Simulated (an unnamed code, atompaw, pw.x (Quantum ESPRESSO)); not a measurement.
## From atom to crystal: PAW (atompaw) potential for Pa (Z = 91)

* Element: Pa (Z = 91)
* Generator: atompaw 4.2.0.5
* Type: PAW
* Functional: PBE
* Relativity: scalar-relativistic
* Frozen core: [Xe] 4f14 5d10
* Valence charge: 13
* Reference configuration: 5f2 6s2 6p6 6d1 7s2 7p0
* Partial waves: 6s (bound); 7s (bound); 6p (bound); 7p (bound, empty); 6d (bound); 6d channel at 4.8 Ry; 5f (bound); 5f channel at 0.6 Ry
* Local potential: ultrasoft scheme with l = 4 at 0 Ry, radius 2.70 bohr
* Core correction: smooth core density matched at 2.15 bohr
* Augmentation charge: besselshape compensation charge, radius 2.95 bohr; PAW radius 3.00 bohr; waves and projectors: bloechl

Atomic tests: cutoffs needed: 25 Ry and 35 Ry (the cutoffs (Ry, on a coarse ladder) from which the occupation-weighted sum of valence levels, in a spherical-Bessel basis at the reference potential, stays within 10 and 1 mRy of its value at 400 Ry); ghost test: no extra level below or beside the all-electron valence levels (s, p, d, f tested) (spherical-Bessel basis up to 400 Ry, 20 bohr box); lowest eigenvalue of the overlap operator: 0.38 (s channel).

Crystal test: bcc Pa in pw.x 7.5, no spin, 13³ k-points, Fermi–Dirac smearing 0.01 Ry, cutoffs 45/450 Ry. The reference is all-electron LAPW (unnamed code) with the same functional, mesh and smearing; V0 and B0 come from Birch–Murnaghan fits to the pressures at five volumes. Errors are pseudo minus all-electron; Δ is the rms difference of the E(V) curves that follow from these fits, minima aligned, over ±6 % about the mean V0. Mesh and smearing are coarse, so the numbers serve the comparison and aren't converged zero-temperature values; the lattice is a test structure that the element need not adopt.

```csv
V (Å³/atom),P all-electron (GPa),P pseudo (GPa)
23.947,4.08,4.37
24.577,1.51,1.74
25.207,-0.78,-0.59
25.837,-2.81,-2.67
26.467,-4.60,-4.48
```

All-electron: a0 = 3.683 Å (V0 = 24.98 Å³/atom), B0 = 88.9 GPa.

Pseudopotential: mean pressure error (GPa): +0.19; a0 (Å): 3.686; a0 error (%): +0.07; B0 error (%): +1.2; Δ (meV/atom): 1.1.

The run at the middle volume (84 k-points, 16 iterations) took about 32 s on one core of a shared host (AMD EPYC 9R45 96-Core Processor, 96 threads, 376 GiB, load 74).
